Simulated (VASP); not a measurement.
# Settings for Ca: band structure

Ca, Fm-3m (no. 225), 1 atom in the cell. PBEsol; PAW potentials Ca_sv (PBE set). VASP 6.6.1.

Wanted: band energies at the path's corners within 0.02 eV.

What the run is for: bands; Route: KPOINTS_OPT.

Band energies at the path's corners: the two highest filled and two next bands alone, counted from the Fermi level of the mesh, whose own shifts they hold.

POSCAR:
```
Ca
1.0
    0.0000000000      2.7942000000      2.7942000000
    2.7942000000      0.0000000000      2.7942000000
    2.7942000000      2.7942000000      0.0000000000
Ca
1
Direct
    0.0000000000      0.0000000000      0.0000000000
```

The series start from Plane-wave cutoff (eV): 300; Smearing width (eV): 0.1; k-point mesh: 9 × 9 × 9; Electronic threshold (eV): 1e-6; Precision mode (PREC): Accurate; Bands in all (NBANDS): 19; Aspherical gradient terms in the spheres (LASPH): yes. Each series keeps the choices made before it, and each single choice may use up half of a tolerance.

## Plane-wave cutoff (eV)

| Plane-wave cutoff (eV) | Band energies at the path's corners, largest deviation (eV) | Time (s) |
|---|---|---|
| 210 | 0.049 | 11 |
| 260 | 0.009 | 11 |
| 300 | 0.004 | 13 |
| 340 | 0.002 | 13 |
| 420 | 0.000 | 28 |
| 520 (reference) | 0.000 | 34 |

## Smearing width (eV)

| Smearing width (eV) | Band energies at the path's corners, largest deviation (eV) | Time (s) |
|---|---|---|
| 0.4 | 0.023 | 12 |
| 0.3 | 0.015 | 12 |
| 0.2 | 0.009 | 11 |
| 0.15 | 0.003 | 11 |
| 0.1 | 0.008 | 11 |
| 0.05 (reference) | 0.000 | 11 |

These runs use the 9 × 9 × 9 mesh, and narrower widths need denser meshes.

## k-point mesh

| k-point mesh | Band energies at the path's corners, largest deviation (eV) | Time (s) |
|---|---|---|
| 4 × 4 × 4 | 0.250 | 8.9 |
| 6 × 6 × 6 | 0.035 | 13 |
| 7 × 7 × 7 | 0.018 | 11 |
| 9 × 9 × 9 | 0.001 | 11 |
| 11 × 11 × 11 | 0.009 | 13 |
| 13 × 13 × 13 (reference) | 0.000 | 18 |

## Electronic threshold (eV)

| Electronic threshold (eV) | Band energies at the path's corners, largest deviation (eV) | Time (s) |
|---|---|---|
| 0.001 | 0.085 | 8.1 |
| 0.0001 | 0.003 | 10 |
| 1e-5 | 0.001 | 11 |
| 1e-6 | 0.000 | 11 |
| 1e-7 (reference) | 0.000 | 12 |

## Precision mode (PREC)

| Precision mode (PREC) | Band energies at the path's corners, largest deviation (eV) | Time (s) |
|---|---|---|
| SingleN | 0.003 | 4.7 |
| Normal | 0.000 | 4.5 |
| Accurate (reference) | 0.000 | 10 |

## Bands in all (NBANDS)

| Bands in all (NBANDS) | Band energies at the path's corners, largest deviation (eV) | Time (s) |
|---|---|---|
| 10 | 0.004 | 3.1 |
| 11 | 0.003 | 3.6 |
| 12 | 0.000 | 3.3 |
| 14 | 0.000 | 3.5 |
| 19 | 0.000 | 4.7 |
| 29 (reference) | 0.000 | 6.5 |

## Aspherical gradient terms in the spheres (LASPH)

| Aspherical gradient terms in the spheres (LASPH) | Band energies at the path's corners, largest deviation (eV) | Time (s) |
|---|---|---|
| yes | 0.000 | 3.1 |
| no | 0.000 | 2.7 |

## Question

The rows run from the loosest to the tightest (no order: aspherical gradient terms in the spheres). For each series: choose the loosest value from which every tighter one stays within half of the tolerance; where there is no order, keep the first row unless others stay within half of the tolerance and take at least 30 % less time, and then take the fastest.

## Answer

- Plane-wave cutoff (eV): 260
- Smearing width (eV): 0.2
- k-point mesh: 9 × 9 × 9
- Electronic threshold (eV): 0.0001
- Precision mode (PREC): SingleN
- Bands in all (NBANDS): 10
- Aspherical gradient terms in the spheres (LASPH): yes

## All choices together

| Input | Band energies at the path's corners, largest deviation (eV) | Time (s) |
|---|---|---|
| the program's defaults (naive) | 0.266 | 3.3 |
| chosen settings | 0.015 | 3.1 |
| reference settings throughout | 0.000 | 82 |

The tolerance is met.

## The input

INCAR:
```
GGA = PS
ISMEAR = 1
SIGMA = 0.2
LWAVE = False
LCHARG = False
NBANDS = 10
PREC = SingleN
LASPH = True
LREAL = False
ALGO = Normal
EDIFF = 1E-4
NELM = 120
GGA_COMPAT = False
ENCUT = 260
```

KPOINTS:
```
Automatic mesh
0
Gamma
  9 9 9
  0 0 0
```

KPOINTS_OPT:
```
path GXWKGLUWLK,UX
12
line-mode
reciprocal
 0.0000000000  0.0000000000  0.0000000000  G
 0.5000000000  0.0000000000  0.5000000000  X

 0.5000000000  0.0000000000  0.5000000000  X
 0.5000000000  0.2500000000  0.7500000000  W

 0.5000000000  0.2500000000  0.7500000000  W
 0.3750000000  0.3750000000  0.7500000000  K

 0.3750000000  0.3750000000  0.7500000000  K
 0.0000000000  0.0000000000  0.0000000000  G

 0.0000000000  0.0000000000  0.0000000000  G
 0.5000000000  0.5000000000  0.5000000000  L

 0.5000000000  0.5000000000  0.5000000000  L
 0.6250000000  0.2500000000  0.6250000000  U

 0.6250000000  0.2500000000  0.6250000000  U
 0.5000000000  0.2500000000  0.7500000000  W

 0.5000000000  0.2500000000  0.7500000000  W
 0.5000000000  0.5000000000  0.5000000000  L

 0.5000000000  0.5000000000  0.5000000000  L
 0.3750000000  0.3750000000  0.7500000000  K

 0.6250000000  0.2500000000  0.6250000000  U
 0.5000000000  0.0000000000  0.5000000000  X
```

Commands:
```
cat potpaw_PBE.64/Ca_sv/POTCAR > POTCAR
mpirun -np 1 vasp_std > vasp.out
```

The chosen input took VASP 6.6.1 3.1 s on 1 core (Intel Xeon 6975P-C (Granite Rapids)), a shared host.

## An input that fails: cutoff far too low

It runs to its end, but against the unchanged starting input it is off by 0.516 eV in the band energies at the path's corners.

Changes against the starting input:
```
- NELM = 120
- ENCUT = 300
+ NELM = 98
+ ENCUT = 150
```
